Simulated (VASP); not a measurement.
# A single sheet of ScHCl: what the settings do to the level below the vacuum, part 2 of 5

Wanted: the error that each setting leaves in the work function or ionisation potential of a single sheet of ScHCl.

VASP 6.6.1, plane waves and PAW; the level of theory is named at each step.

So far, highest filled level below the vacuum (eV): step 2 (the base run) 4.14.

**3. Another mesh, mesh points along a 3, k-mesh 3×3×1**

Level of this step: LDA; plane waves and PAW (Cl, Sc_sv, H) (VASP).

The mesh decides how well the Fermi level or the band edge is found.

INCAR reads:

```
SYSTEM = ScHCl
PREC = Normal
ENCUT = 350
EDIFF = 1E-06
NELM = 120
ISMEAR = 0
SIGMA = 0.05
LREAL = .FALSE.
ALGO = Normal
GGA = CA
NBANDS = 25
LORBIT = 11
LWAVE = .FALSE.
LCHARG = .FALSE.
NCORE = 4
IDIPOL = 3
LDIPOL = .TRUE.
DIPOL = 0.5 0.5 0.5
LVHAR = .TRUE.
LVACPOTAV = .TRUE.
```

POSCAR reads:

```
ScHCl
1.0
    3.4952533660      0.0000000000      0.0000000000
   -1.7476266830      3.0269782080      0.0000000000
    0.0000000000      0.0000000000     20.7437988004
Cl Sc H
2 2 2
Direct
    0.3333333330      0.6666666670      0.6384461650
    0.3333333330      0.6666666670      0.3615538350
    0.6666666670      0.3333333330      0.5604788170
    0.0000000000      0.0000000000      0.4395211830
    0.0000000000      0.0000000000      0.5360099470
    0.6666666670      0.3333333330      0.4639900530
```

KPOINTS reads:

```
Automatic mesh
0
Gamma
3 3 1
0 0 0
```

Potentials, in the order of the species: Cl, Sc_sv and H (PBE family, release 64).

Launch:

```bash
$ mpirun -np 4 vasp_std
```

Output:

```text
[banner, memory and clock lines left out]
running    4 mpi-ranks, on    1 nodes
 distrk:  each k-point on    4 cores,    1 groups
 distr:  one band on    4 cores,    1 groups

 POSCAR found type information on POSCAR ClScH
 POSCAR found :  3 types and       6 ions
 [... a notice as in an earlier step ...]

 LDA part: xc-table for (Slater(with rela. corr.)+CA(PZ))
 , standard interpolation
 POSCAR, INCAR and KPOINTS ok, starting setup
 FFT: planning ... GRIDC
 FFT: planning ... GRID_SOFT
 FFT: planning ... GRID
 WAVECAR not read
 entering main loop
       N       E                     dE             d eps       ncg     rms          rms(c)
DAV:   1     0.466947028926E+03    0.46695E+03   -0.14805E+04   182   0.948E+02
DAV:   2     0.305870666797E+02   -0.43636E+03   -0.43050E+03   174   0.461E+02
DAV:   3    -0.335764318599E+02   -0.64163E+02   -0.63630E+02   268   0.153E+02
DAV:   4    -0.367671364521E+02   -0.31907E+01   -0.31814E+01   228   0.281E+01
DAV:   5    -0.368871549831E+02   -0.12002E+00   -0.11996E+00   244   0.631E+00    0.146E+01
DAV:   6    -0.337964617301E+02    0.30907E+01   -0.79647E+00   218   0.272E+01    0.532E+00
DAV:   7    -0.333671215435E+02    0.42934E+00   -0.17769E+00   228   0.940E+00    0.145E+00
DAV:   8    -0.333470758301E+02    0.20046E-01   -0.29632E-01   220   0.459E+00    0.682E-01
DAV:   9    -0.333443672810E+02    0.27085E-02   -0.29117E-02   212   0.147E+00    0.530E-01
DAV:  10    -0.333429740130E+02    0.13933E-02   -0.15621E-02   211   0.111E+00    0.295E-01
DAV:  11    -0.333419186481E+02    0.10554E-02   -0.76389E-03   212   0.790E-01    0.183E-01
DAV:  12    -0.333425973015E+02   -0.67865E-03   -0.13622E-03   236   0.220E-01    0.816E-02
DAV:  13    -0.333430271905E+02   -0.42989E-03   -0.44862E-04   203   0.219E-01    0.841E-02
DAV:  14    -0.333435865110E+02   -0.55932E-03   -0.70223E-04   188   0.143E-01    0.241E-02
DAV:  15    -0.333440308309E+02   -0.44432E-03   -0.13637E-04   180   0.611E-02    0.288E-02
DAV:  16    -0.333441136859E+02   -0.82855E-04   -0.48233E-05   172   0.318E-02    0.188E-02
DAV:  17    -0.333442122256E+02   -0.98540E-04   -0.10114E-05   139   0.198E-02    0.457E-03
DAV:  18    -0.333442247959E+02   -0.12570E-04   -0.52598E-06   169   0.147E-02    0.757E-03
DAV:  19    -0.333442441144E+02   -0.19318E-04   -0.18703E-06   136   0.142E-02    0.238E-03
DAV:  20    -0.333442523947E+02   -0.82803E-05   -0.10274E-06   118   0.114E-02    0.321E-03
DAV:  21    -0.333442589033E+02   -0.65086E-05   -0.50258E-07   115   0.732E-03    0.398E-03
DAV:  22    -0.333442710562E+02   -0.12153E-04   -0.11574E-06   131   0.104E-02    0.289E-03
DAV:  23    -0.333442734301E+02   -0.23739E-05   -0.26593E-07    91   0.776E-03    0.236E-03
DAV:  24    -0.333442739580E+02   -0.52795E-06   -0.95039E-08    75   0.414E-03
 [... a notice as in an earlier step ...]

   1 F= -.33344274E+02 E0= -.33338385E+02  d E =-.117781E-01
```

It took 6.2 s on 4 MPI ranks of AMD EPYC 7R43, shared host; peak memory 0.32 GiB.

Parts of OUTCAR (step 3):

```text
 Found      3 irreducible k-points:

   k-points           NKPTS =      3   k-points in BZ     NKDIM =      3   number of bands    NBANDS=     25

   NELECT =      38.0000    total number of electrons

 E-fermi :  -0.2800

 k-point     1 :       0.0000    0.0000    0.0000
  band No.  band energies     occupation
    ...
     14      -4.8859      2.00000
     15      -4.8859      2.00000
     16      -4.8449      2.00000
     17      -4.8449      2.00000
     18      -4.3300      2.00000
     19      -0.1075      0.00000
     20      -0.1075      0.00000
     21       0.0807      0.00000
     22       0.3091      0.00000
     23       0.3091      0.00000
    ...

 k-point     2 :       0.3333   -0.0000    0.0000
  band No.  band energies     occupation
    ...
     15      -5.3881      2.00000
     16      -5.2387      2.00000
     17      -5.2112      2.00000
     18      -5.1786      2.00000
     19      -1.6949      2.00000
     20      -0.2458      0.33333
     21       0.2098      0.00000
     22       1.1745      0.00000
     23       1.2462      0.00000
     24       1.4505      0.00000
    ...

  Total       -3.2911905     -3.2911905     -1.9538666     -0.0000000      0.0000000      0.0000000
  in kB      -24.0263251    -24.0263251    -14.2636029     -0.0000000      0.0000000      0.0000000
  external PRESSURE =     -20.7720844 kB  Pullay stress =       0.0000000 kB

 POSITION                                       TOTAL-FORCE (eV/Angst)
 -----------------------------------------------------------------------------------
     -0.00000      2.01799     13.24380        -0.000000      0.000000     -0.518148
     -0.00000      2.01799      7.50000         0.000000      0.000000      0.518148
      1.74763      1.00899     11.62646        -0.000000      0.000000      0.548966
      0.00000      0.00000      9.11734        -0.000000      0.000000     -0.548966
      0.00000      0.00000     11.11888        -0.000000      0.000000     -0.051088
      1.74763      1.00899      9.62492        -0.000000     -0.000000      0.051088
 -----------------------------------------------------------------------------------
    total drift:                                0.000000     -0.000000      0.000185

  FREE ENERGIE OF THE ION-ELECTRON SYSTEM (eV)
  ---------------------------------------------------
  free  energy   TOTEN  =       -33.3442739580 eV

  energy  without entropy=      -33.3324958373  energy(sigma->0) =      -33.33838490

 vacuum level on the upper side and lower side of the slab         3.738         3.738

 total charge
# of ion       s       p       d       tot
------------------------------------------
    1        1.582   3.492   0.000   5.073
    2        1.582   3.492   0.000   5.073
    3        2.169   6.161   1.138   9.468
    4        2.169   6.161   1.138   9.468
    5        0.555   0.008   0.000   0.564
    6        0.555   0.008   0.000   0.564
--------------------------------------------------
tot          8.613  19.322   2.276  30.210

[... 8 parts as in an earlier step ...]

[... 3 further parts left out ...]
```

This step gave:

```
electronic cycles                          : 24
free energy (TOTEN)                        : -33.34 eV
energy at zero smearing                    : -33.34 eV
Fermi energy                               : -0.28 eV
vacuum levels                              : 3.738, 3.738 eV
work functions of the upper and lower face : 4.018, 4.018 eV
highest filled level below the vacuum      : 4.018 eV
```

Force by atom:

| atom | x (eV/Å) | y (eV/Å) | z (eV/Å) | size |
| --- | --- | --- | --- | --- |
| Cl1 | 0.000 | 0.000 | -0.518 | 0.518 |
| Cl2 | 0.000 | 0.000 | 0.518 | 0.518 |
| Sc3 | 0.000 | 0.000 | 0.549 | 0.549 |
| Sc4 | 0.000 | 0.000 | -0.549 | 0.549 |
| H5 | 0.000 | 0.000 | -0.051 | 0.051 |
| H6 | 0.000 | 0.000 | 0.051 | 0.051 |

Against the base run its depth below the vacuum changes by -0.12 eV and the energy by +5.2 meV an atom.

**4. Another mesh, mesh points along a 6, k-mesh 6×6×1**

INCAR: that of step 3 with these lines changed.

```diff
@@ -14,3 +14,3 @@
 LCHARG = .FALSE.
-NCORE = 4
+KPAR = 4
 IDIPOL = 3
```

POSCAR is that of step 3.

KPOINTS reads:

```
Automatic mesh
0
Gamma
6 6 1
0 0 0
```

Launch:

```bash
$ mpirun -np 4 vasp_std
```

Output:

```text
[banner, memory and clock lines left out]
running    4 mpi-ranks, on    1 nodes
[...]
[... a notice as in an earlier step ...]

 LDA part: xc-table for (Slater(with rela. corr.)+CA(PZ))
 , standard interpolation
 POSCAR, INCAR and KPOINTS ok, starting setup
[...]
entering main loop
       N       E                     dE             d eps       ncg     rms          rms(c)
DAV:   1     0.440456511100E+03    0.44046E+03   -0.15271E+04   430   0.954E+02
DAV:   2     0.238215871091E+02   -0.41663E+03   -0.41056E+03   422   0.456E+02
DAV:   3    -0.342093263161E+02   -0.58031E+02   -0.55788E+02   603   0.141E+02
DAV:   4    -0.369187927110E+02   -0.27095E+01   -0.27007E+01   548   0.285E+01
[...]
DAV:  23    -0.333824168285E+02   -0.34060E-05   -0.27117E-07   275   0.445E-03    0.880E-04
DAV:  24    -0.333824179194E+02   -0.10909E-05   -0.11722E-07   248   0.424E-03    0.718E-04
DAV:  25    -0.333824180463E+02   -0.12683E-06   -0.47246E-08   208   0.297E-03
 [... a notice as in an earlier step ...]

   1 F= -.33382418E+02 E0= -.33381347E+02  d E =-.214253E-02
```

Run time: 13 s. Hardware: 4 MPI ranks; peak memory 0.52 GiB.

From OUTCAR (step 4):

```text
  Total       -3.0252915     -3.0252915     -2.6243282     -0.0000000      0.0000000      0.0000000
  in kB      -22.0852117    -22.0852117    -19.1581017     -0.0000000      0.0000000      0.0000000
  external PRESSURE =     -21.1095084 kB  Pullay stress =       0.0000000 kB

 POSITION                                       TOTAL-FORCE (eV/Angst)
 -----------------------------------------------------------------------------------
     -0.00000      2.01799     13.24380        -0.000000      0.000000     -0.495622
     -0.00000      2.01799      7.50000         0.000000     -0.000000      0.495622
      1.74763      1.00899     11.62646        -0.000000     -0.000000      0.211073
      0.00000      0.00000      9.11734         0.000000      0.000000     -0.211073
      0.00000      0.00000     11.11888         0.000000      0.000000     -0.019050
      1.74763      1.00899      9.62492        -0.000000      0.000000      0.019050
 -----------------------------------------------------------------------------------
    total drift:                                0.000000     -0.000000      0.000187

  FREE ENERGIE OF THE ION-ELECTRON SYSTEM (eV)
  ---------------------------------------------------
  free  energy   TOTEN  =       -33.3824180463 eV

  energy  without entropy=      -33.3802755140  energy(sigma->0) =      -33.38134678

[... 1 part as in an earlier step ...]

[... 2 further parts left out ...]
[key lines of the parts left out:]
E-fermi :  -0.4607
```

Against the base run its depth below the vacuum changes by +0.04 eV and the energy by -1.9 meV an atom.

**5. Another mesh, mesh points along a 12, k-mesh 12×12×1**

INCAR is that of step 4.

POSCAR is that of step 4.

KPOINTS reads:

```
Automatic mesh
0
Gamma
12 12 1
0 0 0
```

Launch:

```bash
$ mpirun -np 4 vasp_std
```

Output:

```text
[... set-up lines as in an earlier step ...]
 entering main loop
       N       E                     dE             d eps       ncg     rms          rms(c)
DAV:   1     0.453422747375E+03    0.45342E+03   -0.14821E+04  1150   0.947E+02
DAV:   2     0.252964598248E+02   -0.42813E+03   -0.42258E+03  1206   0.451E+02
DAV:   3    -0.343199998538E+02   -0.59616E+02   -0.57520E+02  1628   0.147E+02
DAV:   4    -0.368929720172E+02   -0.25730E+01   -0.25626E+01  1444   0.279E+01
[...]
DAV:  22    -0.333754969174E+02   -0.43479E-05   -0.98977E-07   878   0.758E-03    0.287E-03
DAV:  23    -0.333754983481E+02   -0.14307E-05   -0.20749E-07   682   0.646E-03    0.199E-03
DAV:  24    -0.333754991997E+02   -0.85153E-06   -0.32500E-07   639   0.477E-03
 [... a notice as in an earlier step ...]

   1 F= -.33375499E+02 E0= -.33374692E+02  d E =-.161453E-02
```

Wall time 29 s (4 MPI ranks); peak memory 0.61 GiB.

Parts of OUTCAR (step 5):

```text
  Total       -3.0974947     -3.0974947     -2.4929391      0.0000000      0.0000000     -0.0000000
  in kB      -22.6123087    -22.6123087    -18.1989359      0.0000000      0.0000000     -0.0000000
  external PRESSURE =     -21.1411844 kB  Pullay stress =       0.0000000 kB

 POSITION                                       TOTAL-FORCE (eV/Angst)
 -----------------------------------------------------------------------------------
     -0.00000      2.01799     13.24380        -0.000000     -0.000000     -0.503341
     -0.00000      2.01799      7.50000         0.000000      0.000000      0.503341
      1.74763      1.00899     11.62646         0.000000      0.000000      0.286188
      0.00000      0.00000      9.11734         0.000000     -0.000000     -0.286188
      0.00000      0.00000     11.11888        -0.000000     -0.000000     -0.030159
      1.74763      1.00899      9.62492         0.000000     -0.000000      0.030159
 -----------------------------------------------------------------------------------
    total drift:                                0.000000     -0.000000      0.000186

  FREE ENERGIE OF THE ION-ELECTRON SYSTEM (eV)
  ---------------------------------------------------
  free  energy   TOTEN  =       -33.3754991997 eV

  energy  without entropy=      -33.3738846732  energy(sigma->0) =      -33.37469194

[... 1 part as in an earlier step ...]

[... 2 further parts left out ...]
[key lines of the parts left out:]
E-fermi :  -0.3733
```

Against the base run its depth below the vacuum changes by -0.05 eV and the energy by -0.8 meV an atom.

**6. Comparing the runs**

Times are for 4 MPI ranks of AMD EPYC 7R43, shared host. The series side by side:

| no. | mesh points along a | highest filled level below the vacuum (eV) | energy at zero smearing (eV) | time | memory (GiB) |
| --- | --- | --- | --- | --- | --- |
| 1 | 3 | 4.018 | -33.34 | 6.2 s | 0.32 |
| 2 | 6 | 4.182 | -33.38 | 13 s | 0.52 |
| 3 | 12 | 4.096 | -33.37 | 29 s | 0.61 |

[end of part 2 of 5]

[Lines on the potential files, build, host, timing and source positions are cut from VASP's logs without a mark.]

[Logs are printed without paths, hosts, clocks, repeated set-up lines and the standing remarks that a program may print on its own settings, such as how far it seeks lower states.]

[Hosts, paths, dates, database ids (printed as entryN), source tags and the programs' standing remarks are cut or masked in the printed files.]

[In band tables of VASP the shares of atoms and orbitals are scaled to a sum of 1 inside the atoms' spheres.]

[Runs that stopped without an error message from VASP are left out.]
